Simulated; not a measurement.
Set up this calculation, as the native input.

```
Task                  : relaxation of cell and atoms
Functional            : PBE
Potentials or basis   : built-in PAW
Cutoff                : 420 eV (not typed: the program's choice for these potentials)
k mesh                : 9 × 6 × 5
Occupations           : fermi-dirac, width 0.05 eV
Spin                  : no spin polarisation
Target pressure       : 2 GPa
Target pressure (GPa) : 2
```

Crystal: SnO2.

```xyz
3
Lattice="3.0233 0.0000 0.0000 0.0000 4.9647 0.0000 0.0000 0.0000 5.9770" Properties=species:S:1:pos:R:3 pbc="T T T"
Sn    1.5116    2.4823    0.0000
O     0.0000    2.4823    4.6364
O     0.0000    2.4823    1.3405
```

The cell was built by a generator and needn't be a form met in nature.

One way to write it, as run:

input.yaml

```yaml
crystal:
  lattice:
    - [3.02327, 0.0, 0.0]
    - [0.0, 4.96468, 0.0]
    - [0.0, 0.0, 5.97696]
  atoms:
    - { symbol: Sn, position: [0.5, 0.5, 0.0] }
    - { symbol: O, position: [0.0, 0.5, 0.77572] }
    - { symbol: O, position: [0.0, 0.5, 0.22428] }
hamiltonian:
  xc: pbe
  pseudopotentials: { kind: paw }
kpoints:
  mp_grid: { grid: [9, 6, 5] }
scf:
  occupations: { method: fermi_dirac, width: 0.05 }
output:
  forces: true
  stress: true
  eigenvalues: true
relax:
  f_tol: 0.01
  max_steps: 40
  cell: { stress_tol: 0.05, p_target: 2.0 }
```

Potentials or basis: built-in PAW.

Launch:

```bash
$ dft run input.yaml --threads 2 --pin off --max-ram 5632MiB --backend cpu --events-out ev --progress --plain --runs-dir out
```

Results of the run:

```
Relaxed volume                                         : 22.23 Å³/atom
Relaxed cell                                           : a = 3.012 Å, b = 3.981 Å, c = 5.562 Å, α = 90.00°, β = 90.00°, γ = 90.00°
Space group after relaxing (to 0.05 Å)                 : Pmmm (No. 47)
Energy change on relaxing (the enthalpy is what falls) : +48.8 meV/atom
Ionic steps                                            : 14
Pressure after relaxing                                : 2.0 GPa
Largest force after relaxing                           : 0.004 eV/Å
Band gap on the k mesh                                 : 0.64 eV, indirect (least direct gap 1.39 eV)
```

Caveat: the volume moved by over 15 %; odd divisions of the mesh miss points on the zone boundary, where band edges often lie, so the gap on the mesh can be too wide; the plane-wave basis is chosen anew once the cell has moved, so the energies of steps on either side of that aren't comparable; the pressure holds a Pulay correction of +0.4 GPa for the finite cutoff; spin-orbit coupling is left out, which moves the levels of the heavy elements.

It took 35 s on 2 threads of Arm Neoverse V2 (shared host), peak memory 0.39 GiB.
